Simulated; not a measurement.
Level of theory: DFT PBE, scalar-relativistic, plane waves, PAW. Settings: cutoff 420 eV, Γ-centred meshes spaced at most about 0.3 Å⁻¹, and about 0.25 Å⁻¹ or finer for metals (2π included), Gaussian smearing. No spin polarisation in the final relaxations.

Temperature and zero-point effects are left out. All come from trial cells, and lower structures may exist.

Question: Order these relaxed structures of Zr₂TiN₃ by energy, lowest first, with the energy over the lowest of them.
A.

```
CELL_PARAMETERS angstrom
3.17831 0.00000 0.00000
-1.58916 2.75250 0.00000
0.00000 0.00000 7.74825
ATOMIC_POSITIONS crystal
Zr 0.33333 0.66667 0.67493
Zr 0.66667 0.33333 0.32507
Ti 0.00000 0.00000 0.00000
N 0.66667 0.33333 0.84722
N 0.00000 0.00000 0.50000
N 0.33333 0.66667 0.15278
```

B.

```
CELL_PARAMETERS angstrom
-1.59369 1.59369 6.74377
1.59369 -1.59369 6.74377
1.59369 1.59369 -6.74377
ATOMIC_POSITIONS crystal
Zr 0.83906 0.83906 0.00000
Zr 0.16094 0.16094 0.00000
Ti 0.50000 0.50000 0.00000
N 0.66408 0.66408 0.00000
N 0.33592 0.33592 0.00000
N 0.00000 0.00000 0.00000
```

Answer: A (0 meV/atom), B (10 meV/atom). Forms: A Zr and Ti ordered on rock salt sites, P-3m1; B Zr and Ti ordered on rock salt sites, I4/mmm. Counting N atoms around Ti and Zr (those within 1.25 times the shortest such distance or 1.15 times the sum of covalent radii): A has Zr 6, Ti 6; B has Zr 6, Ti 6.

For metals, differences of a few meV/atom aren't resolved. Cells relaxed within their symmetry can be saddle points. Some types were kept out of the candidates beforehand, so the set may lack a known form.

Run times: of two of the runs behind this (PBE cell relaxation; inputs of 6 atoms), the shorter took 2.1 min of wall time and the longer 3.6 min, on one thread of Intel Xeon at 2.7 GHz. Launch command: `dft run input.yaml --threads 1 --pin off --max-ram 2560MiB --backend cpu --events-out ev --progress --plain --runs-dir out`. The hosts were shared, so the times are rough. The program was a development build.
